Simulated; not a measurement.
AgBr, a known structure type with other elements, at an estimated volume

```
Br Ag
1.0
     0.00000    2.95088    2.95088
     2.95088    0.00000    2.95088
     2.95088    2.95088    0.00000
Br Ag
1 1
Direct
  0.00000 0.00000 0.00000
  0.25000 0.25000 0.25000
```

Single point with PBE, no spin polarisation. Cutoff 420 eV, PAW datasets, 8×8×8 Γ-centred k mesh, fermi-dirac filling (width 0.1 eV).

Is there a gap, and of what kind?

The gap is 0.91 eV, direct at the points sampled.

Give the Bader charges.

Bader charges in e: Ag +0.39, Br -0.39. In the mean Ag gives up most and Br takes most.

Are the atoms at rest?

The forces vanish by the symmetry of the sites.

What does the stress say?

The pressure is 9.5 GPa (compression positive), so with the atoms held at these fractions the cell would first expand.

Origin: a known structure type with other elements, at an estimated volume, so it need not be a known compound.

The run behind this (2 atoms in its input) needed 15 s (wall time) on one thread (processor not recorded). The program was a development build.
